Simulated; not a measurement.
Computed with DFT PBE, scalar-relativistic, plane waves, PAW. Cutoff 420 eV, Γ-centred meshes of about 0.25 Å⁻¹ or finer for metals and 0.3 Å⁻¹ for insulators (2π included), Gaussian smearing. No spin polarisation.

Structures of ZnSe4, relaxed with PBE:

A. Space group P2_1/m (No. 11), monoclinic, a = 4.047 Å, b = 3.944 Å, c = 18.330 Å, β = 94.7°. Zn is surrounded by 4 Se at 2.51–2.53 Å and 4 Zn at 2.83 Å; around Se on its first site lie 2 Se at 2.43 Å; Se on its second site has 2 Se at 2.43 Å; Se on its third site has 2 Se at 2.43 Å; 1 more site not described.

B. Space group R-3m (No. 166), trigonal, a = 3.888 Å, c = 24.507 Å. Zn is surrounded by 6 Se at 2.66 Å; Se on its first site is surrounded by 3 Zn at 2.66 Å and 3 Se at 2.94 Å; Se on its second site has 3 Se at 2.70 Å and 3 Se at 2.94 Å.

With PBE the energies per atom relative to A are: B +66 meV.

Task: What do the differences become with r2SCAN (500 eV) at these PBE geometries?

Result: The order stays A < B.

```tsv
cell	group	coarse PBE screen (meV/atom, to 10)	PBE, fine mesh (meV/atom)	r2SCAN at the PBE cell (meV/atom)	r2SCAN pressure (GPa)	gap PBE (eV)	gap r2SCAN (eV)
A	P2_1/m	0	0	0	-1.5	0.00	0.00
B	R-3m	70	66	87	-1.6	0.00	0.00
```

Energies count from A, gaps are read on the mesh, and pressure is positive in compression.

No dispersion correction is applied, so the spacing and binding between layers, chains or molecules are poorly described (P2_1/m), and this can change margins and order among such cells. The zero gap of R-3m may come from the functional, which often closes small gaps, or the cell may be a true semimetal. Cells relaxed within their symmetry can be saddle points.

Wall times with 5 to 10 atoms in the input, where recorded: r2SCAN single point (2 runs), 79 s to 2.2 min each; PBE cell relaxation (2 runs), 3.6 to 20 min each. They ran on one thread of Intel Xeon at 2.7 GHz. Launch command: `dft run input.yaml --threads 1 --pin off --max-ram 2560MiB --backend cpu --events-out ev --progress --plain --runs-dir out`. The times give a sense of scale, and aren't a controlled comparison. The hosts were shared, and the program was a development build.
